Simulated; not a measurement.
## A strain series on GaSb (wurtzite): epitaxial in the xy plane

Wurtzite GaSb, relaxed with r2SCAN, then strained (epitaxial in the xy plane; changes of length per length, axes as in the cell below) with the atoms relaxed again within the symmetry that is left. The symmetry is P6_3mc (No. 186, hexagonal); conventional cell a = 4.324 Å, c = 7.120 Å, 28.82 Å³ an atom. Around Ga lie 4 Sb at 2.65–2.66 Å; around Sb lie 4 Ga at 2.65–2.66 Å. Spin-unpolarised throughout. Whether this structure exists isn't addressed.

```yaml
crystal:
  lattice:
    - [4.32364, 0.00000, 0.00000]
    - [-2.16182, 3.74438, 0.00000]
    - [0.00000, 0.00000, 7.11996]
  atoms:
    - { symbol: Ga, position: [0.33333, 0.66667, 0.00045] }
    - { symbol: Ga, position: [0.66667, 0.33333, 0.50045] }
    - { symbol: Sb, position: [0.33333, 0.66667, 0.37455] }
    - { symbol: Sb, position: [0.66667, 0.33333, 0.87455] }
```

Gaps are the least over each mesh (r2SCAN 12×12×4 when unstrained) and the special points, which keep their unstrained names; stress is the change from the unstrained cell, compression positive.

```tsv
strain (%)	free normal strain (%)	gap, r2SCAN (eV)	edges, r2SCAN	in-plane stress, r2SCAN (GPa)	energy rise, r2SCAN (meV/atom)
-4.0	+1.54	0.452	Γ	+6.11	39.8
-3.0	+1.13	0.499	Γ	+4.41	21.7
-2.5	+0.93	0.506	Γ	+3.61	14.8
-1.0	+0.37	0.470	Γ	+1.35	2.1
0.0	0.00	0.407	Γ	0.00	0.0
+1.0	-0.32	0.267	Γ	-1.26	2.6
+2.0	-0.63	0.130	Γ	-2.39	9.5
```

**Question.** Estimate the row for a strain of -2.0 %.

**Answer.**
```tsv
strain (%)	free normal strain (%)	gap, r2SCAN (eV)	edges, r2SCAN	in-plane stress, r2SCAN (GPa)	energy rise, r2SCAN (meV/atom)
-2.0	+0.73	0.504	Γ	+2.83	9.2
```

Between zero and the nearest strains the slope of the r2SCAN gap against strain is -0.063 eV per percent for negative and -0.140 for positive strain.

Spin-orbit coupling is left out, which matters wherever the heavy atoms make up the band edges.

Cost: 8 timed runs behind this (r2SCAN single point; inputs of 4 atoms) took 14 to 33 s of wall time each (median 16 s), on 2 to 4 threads of AMD EPYC 7R13 (Zen 3) or Intel Xeon at 2.5 GHz (Skylake/Cascade Lake). Launch command of the longest: `dft run input.yaml --threads 4 --pin off --max-ram 4608MiB --backend cpu --events-out ev --progress --plain --runs-dir out`. The hosts were shared, and the program was a development build.
